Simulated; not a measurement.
A generator proposed this cell of Ba2MgCu2.

```yaml
crystal:
  lattice:
    - [4.01850, 0.00000, 0.00000]
    - [-2.00925, 3.48012, 0.00000]
    - [0.00000, 0.00000, 7.99457]
  atoms:
    - { symbol: Ba, position: [0.00000, 0.00000, 0.43420] }
    - { symbol: Ba, position: [0.33333, 0.66667, 0.18762] }
    - { symbol: Mg, position: [0.33333, 0.66667, 0.89341] }
    - { symbol: Cu, position: [0.00000, 0.00000, 0.84105] }
    - { symbol: Cu, position: [0.33333, 0.66667, 0.61151] }
```

Computed with an electronic-structure code, DFT PBE, scalar-relativistic, plane waves, PAW. Cutoff 420 eV; k points 6×6×2 on the computed 5-atom cell (Γ-centred); Gaussian smearing, width 0.10 eV; no spin polarisation.

Formation energies are uncorrected and refer to the elements' standard structures at the same level.

Question: How far from equilibrium is it?

Answer: The pressure is 19.3 GPa (the mean over three directions, positive in compression), the largest force is 3.07 eV/Å, and the energy is +1.22 eV/atom against the elements. The shortest distance is 2.25 Å.

Question: Is it a good guess?

Answer: A rough one: relaxing gains about 0.90 eV/atom (the start's value is from the coarse mesh, so the gain is rough) in 24 ionic steps and ends at +0.32 eV/atom on the finer mesh. The symmetry stays P3m1 (No. 156). The volume per atom grows by 55.3 %, from 22.4 to 34.7 Å³. The shortest distance goes from 2.25 Å (Mg–Cu) to 2.53 Å (Cu–Cu). The ratio c/a of the conventional cell changes by a factor of 1.52. Conventional cell: a = 4.043 Å, c = 12.265 Å. Ba on its first site has 4 Cu at 3.21–3.23 Å, 6 Ba at 4.04 Å and 3 Ba at 4.48 Å; Mg has 1 Cu at 2.56 Å, 3 Cu at 2.82 Å and 1 Ba at 3.64 Å; around Cu on its first site lie 3 Cu at 2.53 Å, 3 Mg at 2.82 Å and 1 Ba at 3.21 Å; 2 more sites not described.

The last run used a 12×12×4 mesh (in the run's order of axes) for its 5-atom cell and Gaussian smearing of 0.10 eV. The relaxation can't lower the symmetry of the start, and the grade says only how near the guess is to its own end. Symmetry constrained the relaxation, so the result can be a saddle point.

Wall time of the runs with 5 atoms in the input, where recorded: PBE single point, 6.7 s; PBE cell relaxation (2 runs), 3 to 3.1 min each. They ran on one thread of Intel Xeon at 2.8 GHz (Skylake/Cascade Lake). Launch command: `dft run input.yaml --threads 1 --pin off --max-ram 2560MiB --backend cpu --events-out ev --progress --plain --runs-dir out`. This isn't a like-for-like benchmark. The hosts were shared, and the program was a development build.
